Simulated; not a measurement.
# ZrGe: rattling a relaxed structure

It was reached by relaxing an invented guess, and it needn't be the stable form of this composition.

Level of theory: DFT PBE, scalar-relativistic, plane waves, PAW. Settings: cutoff 420 eV, Γ-centred mesh 18×18×18 on the computed 2-atom cell, Gaussian smearing of 0.10 eV; no spin polarisation.

The cell below (2 atoms, space group Fm-3m (No. 225)) is relaxed within its symmetry.

```
Zr Ge
1.0
     0.00000    2.73917    2.73917
     2.73917    0.00000    2.73917
     2.73917    2.73917    0.00000
Zr Ge
1 1
Direct
  0.50000 0.50000 0.50000
  0.00000 0.00000 0.00000
```

For the test a repeat of it with 8 atoms (edges 3.87, 6.71, 6.71 Å) was strained at random (σ = 1.5 % a component), the atoms were moved at random (σ = 0.15 Å), and all was relaxed again on a coarse 6×4×4 mesh (in the run’s order of axes) with 0.20 eV smearing, with no symmetry imposed.

**Question.** Is the structure stable against such a distortion?

**Answer.** It returns, within 1 meV/atom of the unmoved cell on that mesh and with the same symmetry when read at 0.1 Å (C2/m at 0.01 Å, so small strains and shifts remain). So it is stable against the distortions that fit this cell and that this random move excites. Modes that don't fit the cell aren't tested.

Wall-clock times, where recorded: PBE single point (8 atoms), 17 s; PBE cell relaxation (2 runs, 2 to 8 atoms), 16 s to 5.7 min each. They ran on one thread of Arm Neoverse V2. This isn't a like-for-like benchmark. The hosts were shared, so the times are rough. The program was a development build.
